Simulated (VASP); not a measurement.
# Li2S in VASP: relaxing the cell with several functionals

Aim: the equilibrium cell of antifluorite Li2S with PBEsol and LDA.

Program: VASP 6.6.1. PAW datasets, plane waves, zero pressure. Computed at 0 K without zero-point motion; spin polarisation is off.

**1. Starting point**

The cell comes from an earlier relaxation with PBE in another program.

The symmetry is Fm-3m (No. 225, cubic); a = 5.706 Å in the conventional setting, 15.48 Å³ an atom. S has 8 Li at 2.47 Å; Li has 4 S at 2.47 Å.

Coordinates:

```cif
data_structure
_symmetry_space_group_name_H-M 'P 1'
_symmetry_Int_Tables_number 1
_cell_length_a 4.0345
_cell_length_b 4.0345
_cell_length_c 4.0345
_cell_angle_alpha 60.000
_cell_angle_beta 60.000
_cell_angle_gamma 60.000
_cell_volume 46.44
loop_
_atom_site_label
_atom_site_type_symbol
_atom_site_fract_x
_atom_site_fract_y
_atom_site_fract_z
_atom_site_occupancy
S1 S 0.00000 0.00000 0.00000 1
Li1 Li 0.25000 0.25000 0.25000 1
Li2 Li 0.75000 0.75000 0.75000 1
```

**2. Relaxation with PBEsol**

INCAR

```
ENCUT = 600.000000
SIGMA = 0.020000
EDIFF = 1.00e-07
EDIFFG = -5.00e-03
GGA = PS
PREC = Accurate
IBRION = 2
ISIF = 3
ISMEAR = -1
NBANDS = 13
NELM = 120
NSW = 40
LASPH = .TRUE.
LCHARG = .FALSE.
LWAVE = .FALSE.
LREAL = .FALSE.
```

KPOINTS

```
KPOINTS created by Atomic Simulation Environment
0
Gamma
8 8 8
0 0 0
```

POSCAR

```
S  Li
 1.0000000000000000
    -0.0000000000000000    2.8528286956102171    2.8528286956102171
     2.8528286956102171   -0.0000000000000000    2.8528286956102171
     2.8528286956102171    2.8528286956102171    0.0000000000000000
 S   Li
   1   2
Cartesian
 -0.0000000000000000  0.0000000000000000  0.0000000000000000
  1.4264143478051083  1.4264143478051083  1.4264143478051083
  4.2792430434153257  4.2792430434153257  4.2792430434153257
```

Potentials: the recommended PBE PAW datasets, 12 valence electrons in the neutral cell.

On the command line:

```sh
$ mpirun -np 1 vasp_std
```

The first run moved the cell so far that it was started again from its end, on a fresh basis. The second run's POSCAR:

```
S  Li
 1.0000000000000000
     0.0000000000000000    2.8267063810782171    2.8267063810782171
     2.8267063810782171   -0.0000000000000000    2.8267063810782171
     2.8267063810782171    2.8267063810782171    0.0000000000000000
 S   Li
   1   2
Cartesian
  0.0000000000000000  0.0000000000000000  0.0000000000000000
  1.4133531905391086  1.4133531905391086  1.4133531905391086
  4.2400595716173255  4.2400595716173255  4.2400595716173255
```

The files below are the second run's.

Printed to the terminal (iteration lines stand in OSZICAR):

```text
POSCAR found type information on POSCAR S Li
 POSCAR found :  2 types and       3 ions
 -----------------------------------------------------------------------------
|                                                                             |
|                                                                             |
|     You enforced a specific xc type in the INCAR file but a different       |
|     I HOPE YOU KNOW WHAT YOU ARE DOING!                                     |
|                                                                             |
 -----------------------------------------------------------------------------

 LDA part: xc-table for (Slater+PW92), standard interpolation
 POSCAR, INCAR and KPOINTS ok, starting setup
 FFT: planning ... GRIDC
 FFT: planning ... GRID_SOFT
 FFT: planning ... GRID
 WAVECAR not read
 WARNING: random wavefunctions but no delay for mixing, default for NELMDL
 entering main loop
 curvature:   0.00 expect dE= 0.000E+00 dE for cont linesearch  0.000E+00
 search vector abs. value=  0.591E-07
 reached required accuracy - stopping structural energy minimisation
```

OSZICAR:

```text
N       E                     dE             d eps       ncg     rms          rms(c)
DAV:   1     0.480910785391E+02    0.48091E+02   -0.56219E+03   754   0.985E+02
DAV:   2    -0.553535887584E+01   -0.53626E+02   -0.51177E+02   938   0.209E+02
DAV:   3    -0.125186044206E+02   -0.69832E+01   -0.69338E+01  1410   0.483E+01
DAV:   4    -0.126684506832E+02   -0.14985E+00   -0.14979E+00  1010   0.979E+00
DAV:   5    -0.126716773031E+02   -0.32266E-02   -0.32264E-02  1184   0.112E+00    0.361E+00
DAV:   6    -0.123971893862E+02    0.27449E+00   -0.43294E-01   918   0.264E+00    0.260E+00
DAV:   7    -0.123730413233E+02    0.24148E-01   -0.11485E-01  1076   0.154E+00    0.152E+00
DAV:   8    -0.123772454078E+02   -0.42041E-02   -0.21202E-02  1048   0.839E-01    0.631E-01
DAV:   9    -0.123768851098E+02    0.36030E-03   -0.60881E-04  1065   0.156E-01    0.428E-01
DAV:  10    -0.123769028611E+02   -0.17751E-04   -0.78086E-04   849   0.150E-01    0.196E-01
DAV:  11    -0.123769011920E+02    0.16691E-05   -0.44301E-05  1103   0.542E-02    0.844E-02
DAV:  12    -0.123769013467E+02   -0.15469E-06   -0.39701E-06   944   0.157E-02    0.149E-02
DAV:  13    -0.123769014945E+02   -0.14782E-06   -0.25930E-06  1057   0.898E-03    0.142E-02
DAV:  14    -0.123769013596E+02    0.13497E-06   -0.20348E-07   879   0.388E-03    0.259E-03
DAV:  15    -0.123769013486E+02    0.10969E-07   -0.40395E-08   552   0.162E-03
   1 F= -.12376901E+02 E0= -.12376901E+02  d E =-.123769E+02
```

From OUTCAR:

```text
k-points           NKPTS =     29   k-points in BZ     NKDIM =     29   number of bands    NBANDS=     13

   NELECT =      12.0000    total number of electrons

   dimension x,y,z NGX =    32 NGY =   32 NGZ =   32
   dimension x,y,z NGXF=    64 NGYF=   64 NGZF=   64

  energy-cutoff  :      600.00
  volume of cell :       45.17
      direct lattice vectors                 reciprocal lattice vectors
     0.000000000  2.826706381  2.826706381    -0.176884307  0.176884307  0.176884307
     2.826706381  0.000000000  2.826706381     0.176884307 -0.176884307  0.176884307
     2.826706381  2.826706381  0.000000000     0.176884307  0.176884307 -0.176884307

 k-points in reciprocal lattice and weights: KPOINTS created by Atomic Simulation Env
   0.00000000  0.00000000  0.00000000       0.002
   0.12500000  0.00000000  0.00000000       0.016
   0.25000000  0.00000000  0.00000000       0.016
   0.37500000  0.00000000  0.00000000       0.016
   0.50000000  0.00000000  0.00000000       0.008
   0.12500000  0.12500000  0.00000000       0.012
   0.25000000  0.12500000  0.00000000       0.047
   0.37500000  0.12500000  0.00000000       0.047
[... 21 more k-points ...]

 E-fermi :   2.1278

 k-point     1 :       0.0000    0.0000    0.0000
  band No.  band energies     occupation
      1     -41.8955      2.00000
      2     -41.8450      2.00000
      3      -9.5223      2.00000
      4       1.5596      2.00000
      5       1.5596      2.00000
      6       1.5596      2.00000
      7       5.7860      0.00000
      8       7.7176      0.00000
      9       7.7176      0.00000
     10       7.7176      0.00000
     11      12.7545      0.00000
     12      12.7545      0.00000
     13      13.9459      0.00000

 k-point     2 :       0.1250    0.0000    0.0000
  band No.  band energies     occupation
      1     -41.8934      2.00000
      2     -41.8469      2.00000
      3      -9.4629      2.00000
      4       0.9318      2.00000
      5       1.4668      2.00000
      6       1.4668      2.00000
      7       6.2262      0.00000
      8       7.9599      0.00000
      9       7.9599      0.00000
     10       8.0920      0.00000
     11      11.7475      0.00000
     12      11.7475      0.00000
     13      14.1044      0.00000

 k-point     3 :       0.2500    0.0000    0.0000
  band No.  band energies     occupation
      1     -41.8877      2.00000
      2     -41.8521      2.00000
      3      -9.3098      2.00000
      4      -0.2061      2.00000
      5       1.2670      2.00000
      6       1.2670      2.00000
      7       6.9034      0.00000
      8       8.2861      0.00000
      9       8.2861      0.00000
     10       8.9641      0.00000
     11      11.3785      0.00000
     12      11.3785      0.00000
     13      14.5869      0.00000

 k-point     4 :       0.3750    0.0000    0.0000
  band No.  band energies     occupation
      1     -41.8792      2.00000
      2     -41.8600      2.00000
      3      -9.1404      2.00000
      4      -1.1069      2.00000
      5       1.0937      2.00000
      6       1.0937      2.00000
      7       7.4472      0.00000
      8       8.1708      0.00000
      9       8.1708      0.00000
     10       9.6713      0.00000
     11      12.4893      0.00000
     12      12.4893      0.00000
     13      15.2184      0.00000

 k-point     5 :       0.5000    0.0000    0.0000
  band No.  band energies     occupation
      1     -41.8695      2.00000
      2     -41.8694      2.00000
      3      -9.0646      2.00000
      4      -1.4434      2.00000
      5       1.0280      2.00000
      6       1.0280      2.00000
      7       7.6775      0.00000
      8       8.0482      0.00000
      9       8.0482      0.00000
     10       9.9085      0.00000
     11      14.4074      0.00000
     12      14.4074      0.00000
     13      14.6766      0.00000

[... the tables of k-points 6 to 29 left out ...]

  Total        0.0011062      0.0011062      0.0011062     -0.0000000      0.0000000      0.0000000
  in kB        0.0392331      0.0392331      0.0392331     -0.0000000      0.0000000      0.0000000
  external PRESSURE =       0.0392331 kB  Pullay stress =       0.0000000 kB

 POSITION                                       TOTAL-FORCE (eV/Angst)
 -----------------------------------------------------------------------------------
      0.00000      0.00000      0.00000        -0.000000      0.000000     -0.000000
      1.41335      1.41335      1.41335        -0.000000     -0.000000     -0.000000
      4.24006      4.24006      4.24006         0.000000      0.000000      0.000000
 -----------------------------------------------------------------------------------
    total drift:                                0.000000     -0.000000      0.000000

  FREE ENERGIE OF THE ION-ELECTRON SYSTEM (eV)
  ---------------------------------------------------
  free  energy   TOTEN  =       -12.3769013486 eV

  energy  without entropy=      -12.3769013486  energy(sigma->0) =      -12.37690135
```

CONTCAR

```
S  Li
   1.00000000000000
     0.0000000000000000    2.8267063810782171    2.8267063810782171
     2.8267063810782171    0.0000000000000000    2.8267063810782171
     2.8267063810782171    2.8267063810782171    0.0000000000000000
  S               Li
     1     2
Direct
     0.0000000000000000    0.0000000000000000    0.0000000000000000
     0.2500000000000000    0.2500000000000000    0.2500000000000000
     0.7500000000000000    0.7500000000000000    0.7500000000000000

  0.00000000E+00  0.00000000E+00  0.00000000E+00
  0.00000000E+00  0.00000000E+00  0.00000000E+00
  0.00000000E+00  0.00000000E+00  0.00000000E+00
```

Run time: 21 s. Hardware: 1 MPI rank of Intel Xeon Platinum 8488C, shared host; peak memory 0.17 GiB.

|  | before | after | change |
| --- | --- | --- | --- |
| a (Å) | 5.706 | 5.653 | -0.92 % |
| volume (Å³/atom) | 15.479 | 15.057 | -2.72 % |
| shortest distance (Å) | 2.471 | 2.448 | -0.92 % |
| space group | Fm-3m | Fm-3m | same |

**3. Relaxing with LDA**

INCAR, as its differences from that of step 2:

```diff
@@ -4,3 +4,3 @@
 EDIFFG = -5.00e-03
-GGA = PS
+GGA = CA
 PREC = Accurate
```

KPOINTS is that of step 2.

POSCAR is that of step 2.

Potentials: the recommended LDA PAW datasets, 12 valence electrons in the neutral cell.

On the command line:

```sh
$ mpirun -np 1 vasp_std
```

The first run moved the cell so far that it was started again from its end, on a fresh basis. The second run's POSCAR:

```
S  Li
 1.0000000000000000
     0.0000000000000000    2.7807106710415743    2.7807106710415743
     2.7807106710415743   -0.0000000000000000    2.7807106710415743
     2.7807106710415743    2.7807106710415743   -0.0000000000000000
 S   Li
   1   2
Cartesian
  2.7807106710415743  5.5614213420831478  2.7807106710415739
  1.3903553355207869  1.3903553355207869  1.3903553355207872
  4.1710660065623610  4.1710660065623610  4.1710660065623628
```

The files below are the second run's.

Standard output, without the iteration lines:

```text
POSCAR found type information on POSCAR S Li
 POSCAR found :  2 types and       3 ions
 LDA part: xc-table for (Slater(with rela. corr.)+CA(PZ))
 , standard interpolation
 POSCAR, INCAR and KPOINTS ok, starting setup
 FFT: planning ... GRIDC
 FFT: planning ... GRID_SOFT
 FFT: planning ... GRID
 WAVECAR not read
 WARNING: random wavefunctions but no delay for mixing, default for NELMDL
 entering main loop
 curvature:   0.00 expect dE= 0.000E+00 dE for cont linesearch  0.000E+00
 search vector abs. value=  0.567E-05
 reached required accuracy - stopping structural energy minimisation
```

OSZICAR:

```text
N       E                     dE             d eps       ncg     rms          rms(c)
DAV:   1     0.523452087866E+02    0.52345E+02   -0.58574E+03   754   0.985E+02
DAV:   2    -0.541370429630E+01   -0.57759E+02   -0.54555E+02   904   0.217E+02
DAV:   3    -0.131913699501E+02   -0.77777E+01   -0.77197E+01  1453   0.510E+01
DAV:   4    -0.133465205873E+02   -0.15515E+00   -0.15510E+00   994   0.107E+01
DAV:   5    -0.133504957863E+02   -0.39752E-02   -0.39751E-02  1206   0.121E+00    0.405E+00
DAV:   6    -0.130500701230E+02    0.30043E+00   -0.46079E-01   926   0.271E+00    0.298E+00
DAV:   7    -0.130157550624E+02    0.34315E-01   -0.11185E-01  1077   0.145E+00    0.170E+00
DAV:   8    -0.130143624569E+02    0.13926E-02   -0.17841E-02  1085   0.740E-01    0.674E-01
DAV:   9    -0.130140526618E+02    0.30980E-03   -0.60034E-04  1047   0.140E-01    0.449E-01
DAV:  10    -0.130139947524E+02    0.57909E-04   -0.24066E-04   914   0.851E-02    0.458E-02
DAV:  11    -0.130139868130E+02    0.79394E-05   -0.62147E-05   964   0.449E-02    0.698E-02
DAV:  12    -0.130139868199E+02   -0.68879E-08   -0.46986E-06  1041   0.153E-02    0.337E-02
DAV:  13    -0.130139865901E+02    0.22982E-06   -0.69149E-07   964   0.624E-03    0.461E-03
DAV:  14    -0.130139865807E+02    0.93826E-08   -0.47573E-08   553   0.173E-03
   1 F= -.13013987E+02 E0= -.13013987E+02  d E =-.130140E+02
```

OUTCAR, selected sections:

```text
k-points           NKPTS =     29   k-points in BZ     NKDIM =     29   number of bands    NBANDS=     13

   NELECT =      12.0000    total number of electrons

   dimension x,y,z NGX =    32 NGY =   32 NGZ =   32
   dimension x,y,z NGXF=    64 NGYF=   64 NGZF=   64

  energy-cutoff  :      600.00
  volume of cell :       43.00
      direct lattice vectors                 reciprocal lattice vectors
     0.000000000  2.780710671  2.780710671    -0.179810149  0.179810149  0.179810149
     2.780710671  0.000000000  2.780710671     0.179810149 -0.179810149  0.179810149
     2.780710671  2.780710671  0.000000000     0.179810149  0.179810149 -0.179810149

 k-points in reciprocal lattice and weights: KPOINTS created by Atomic Simulation Env
   0.00000000  0.00000000  0.00000000       0.002
   0.12500000  0.00000000  0.00000000       0.016
   0.25000000  0.00000000  0.00000000       0.016
   0.37500000  0.00000000  0.00000000       0.016
   0.50000000  0.00000000  0.00000000       0.008
   0.12500000  0.12500000  0.00000000       0.012
   0.25000000  0.12500000  0.00000000       0.047
   0.37500000  0.12500000  0.00000000       0.047
[... 21 more k-points ...]

 E-fermi :   2.2898

 k-point     1 :       0.0000    0.0000    0.0000
  band No.  band energies     occupation
      1     -41.2306      2.00000
      2     -41.1664      2.00000
      3      -9.3136      2.00000
      4       1.8583      2.00000
      5       1.8583      2.00000
      6       1.8583      2.00000
      7       6.3094      0.00000
      8       7.8932      0.00000
      9       7.8932      0.00000
     10       7.8932      0.00000
     11      13.1718      0.00000
     12      13.1718      0.00000
     13      14.3486      0.00000

 k-point     2 :       0.1250    0.0000    0.0000
  band No.  band energies     occupation
      1     -41.2279      2.00000
      2     -41.1684      2.00000
      3      -9.2503      2.00000
      4       1.1933      2.00000
      5       1.7554      2.00000
      6       1.7554      2.00000
      7       6.7351      0.00000
      8       8.1498      0.00000
      9       8.1498      0.00000
     10       8.3308      0.00000
     11      12.1136      0.00000
     12      12.1136      0.00000
     13      14.5559      0.00000

 k-point     3 :       0.2500    0.0000    0.0000
  band No.  band energies     occupation
      1     -41.2204      2.00000
      2     -41.1749      2.00000
      3      -9.0862      2.00000
      4      -0.0097      2.00000
      5       1.5363      2.00000
      6       1.5363      2.00000
      7       7.3692      0.00000
      8       8.4977      0.00000
      9       8.4977      0.00000
     10       9.3402      0.00000
     11      11.7311      0.00000
     12      11.7311      0.00000
     13      15.1566      0.00000

 k-point     4 :       0.3750    0.0000    0.0000
  band No.  band energies     occupation
      1     -41.2094      2.00000
      2     -41.1849      2.00000
      3      -8.9030      2.00000
      4      -0.9626      2.00000
      5       1.3482      2.00000
      6       1.3482      2.00000
      7       7.9066      0.00000
      8       8.3851      0.00000
      9       8.3851      0.00000
     10      10.1427      0.00000
     11      12.8817      0.00000
     12      12.8817      0.00000
     13      15.8516      0.00000

 k-point     5 :       0.5000    0.0000    0.0000
  band No.  band energies     occupation
      1     -41.1971      2.00000
      2     -41.1970      2.00000
      3      -8.8203      2.00000
      4      -1.3195      2.00000
      5       1.2774      2.00000
      6       1.2774      2.00000
      7       8.1428      0.00000
      8       8.2598      0.00000
      9       8.2598      0.00000
     10      10.4144      0.00000
     11      14.8707      0.00000
     12      14.8708      0.00000
     13      15.1403      0.00000

[... the tables of k-points 6 to 29 left out ...]

  Total        0.0108448      0.0108448      0.0108448      0.0000000      0.0000000      0.0000000
  in kB        0.4040482      0.4040482      0.4040482      0.0000000      0.0000000      0.0000000
  external PRESSURE =       0.4040482 kB  Pullay stress =       0.0000000 kB

 POSITION                                       TOTAL-FORCE (eV/Angst)
 -----------------------------------------------------------------------------------
      0.00000      0.00000      0.00000        -0.000000      0.000000      0.000000
      1.39036      1.39036      1.39036        -0.000000     -0.000000      0.000000
      4.17107      4.17107      4.17107         0.000000      0.000000     -0.000000
 -----------------------------------------------------------------------------------
    total drift:                                0.000000     -0.000000      0.000000

  FREE ENERGIE OF THE ION-ELECTRON SYSTEM (eV)
  ---------------------------------------------------
  free  energy   TOTEN  =       -13.0139865807 eV

  energy  without entropy=      -13.0139865807  energy(sigma->0) =      -13.01398658
```

CONTCAR

```
S  Li
   1.00000000000000
     0.0000000000000000    2.7807106710415743    2.7807106710415743
     2.7807106710415743    0.0000000000000000    2.7807106710415743
     2.7807106710415743    2.7807106710415743    0.0000000000000000
  S               Li
     1     2
Direct
     0.0000000000000000    0.0000000000000000    0.0000000000000000
     0.2500000000000000    0.2500000000000000    0.2500000000000000
     0.7500000000000000    0.7500000000000000    0.7500000000000000

  0.00000000E+00  0.00000000E+00  0.00000000E+00
  0.00000000E+00  0.00000000E+00  0.00000000E+00
  0.00000000E+00  0.00000000E+00  0.00000000E+00
```

Run time: 19 s. Hardware: 1 MPI rank of Intel Xeon Platinum 8488C, shared host; peak memory 0.15 GiB.

|  | before | after | change |
| --- | --- | --- | --- |
| a (Å) | 5.706 | 5.561 | -2.53 % |
| volume (Å³/atom) | 15.479 | 14.334 | -7.39 % |
| shortest distance (Å) | 2.471 | 2.408 | -2.53 % |
| space group | Fm-3m | Fm-3m | same |

**4. What came out**

| level | a (Å) | volume (Å³/atom) | space group |
| --- | --- | --- | --- |
| PBEsol | 5.653 | 15.057 | Fm-3m |
| LDA | 5.561 | 14.334 | Fm-3m |

**Reading.** The PBEsol run changed the volume by -2.7 % from its own start of 15.48 Å³/atom. LDA gives the smallest cell and PBEsol the largest, 5.0 % apart in volume.
